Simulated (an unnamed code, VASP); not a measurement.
One calculation of Ru, two programs

```xyz
1
Lattice="1.4284 0.8247 1.8446 -1.4284 0.8247 1.8446 0.0000 -1.6494 1.8446" Properties=species:S:1:pos:R:3 pbc="T T T"
Ru    0.0000    0.0000    0.0000
```

Alike in both runs: task relaxation of cell and atoms; functional r2SCAN; k mesh 9 × 9 × 9; occupations gaussian, width 0.1 eV; no spin polarisation.

|  | VASP | unnamed code |
| --- | --- | --- |
| version | VASP 6.6.1 | unnamed code |
| potentials or method | VASP PAW PBE potentials, release 64 (Ru_pv) | scalar-relativistic, plane waves, PAW |
| plane-wave cutoff (eV) | 600 | 500 |
| valence electrons in the cell | 14 | 16 |

The unnamed code gave:

- gap on the k mesh at the Fermi level, each at its own relaxed structure (eV): none
- relaxed volume (Å³/atom): 13.54
- relaxed cell length with the largest relative difference (Å): 2.675
- energy change over the relaxation (meV/atom): -830

Task: What did VASP give for the same quantities?

Result: gap on the k mesh at the Fermi level, each at its own relaxed structure (eV): none; relaxed volume (Å³/atom): 13.61; relaxed cell length with the largest relative difference (Å): 2.680; energy change over the relaxation (meV/atom): -841.

A gap of «none» marks a metal or a gap that the smearing closes. The two sets of potentials don't hold the same shells in valence.

Caveats: the PAW data sets were made with another functional, which shifts forces and pressure a little (VASP).
